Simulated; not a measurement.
**Notes on Na4HgP2**

```
CELL_PARAMETERS angstrom
5.01245 0.02793 -0.05839
-2.48203 4.38007 -0.01468
-0.11503 -3.01516 8.62326
ATOMIC_POSITIONS crystal
Na 0.21931 0.42084 0.59570
Na 0.71783 0.52286 0.38474
Hg 0.96209 0.02483 0.02860
P 0.07666 0.19078 0.30150
P 0.95249 0.80218 0.71020
Na 0.43018 0.76155 0.23961
Na 0.61231 0.17816 0.78955
```

Single point with r2SCAN, no spin polarisation. Cutoff 500 eV, PAW datasets, 4×4×2 (shifted by 0.5, 0.5, 0.5 steps) k mesh, methfessel-paxton filling (width 0.0267 eV).

(1) Which atom feels the largest force, and which way?

(2) Is it stable against the elements?

(3) Give the Bader charges.

(4) Metal or insulator? Give the gap.

Origin: a known structure type with other elements, at an estimated volume, so it need not be a known compound. Caveats: an odd or shifted mesh can miss the band edges, so this level's true gap may be smaller; no spin-orbit coupling, which can shift this gap by tenths of an eV; atoms or cell far from equilibrium.

## Answers

(1) The largest is on Hg3: 2.26 eV/Å, components (0.70, -0.15, -2.14). It makes 158° with the line to a nearest neighbour, P4 at 2.35 Å, pointing away from it.

(2) -0.32 eV an atom against the elements' usual phases (free molecules for gases, crystals otherwise, with no correction for O₂ or N₂), so it is bound against them; other compounds may still compete. Relaxing would lower it.

(3) Bader charges in e: Na +0.81, Hg -0.22, P -1.59 to -1.42. In the mean Na gives up most and P takes most.

(4) The gap on the k mesh is 1.26 eV; the mesh may miss the band edges, so the true gap of this level can be smaller.

Timing: the run behind this (7 atoms in its input) took 87 s (wall time) on one thread (processor not recorded). The program was a development build.
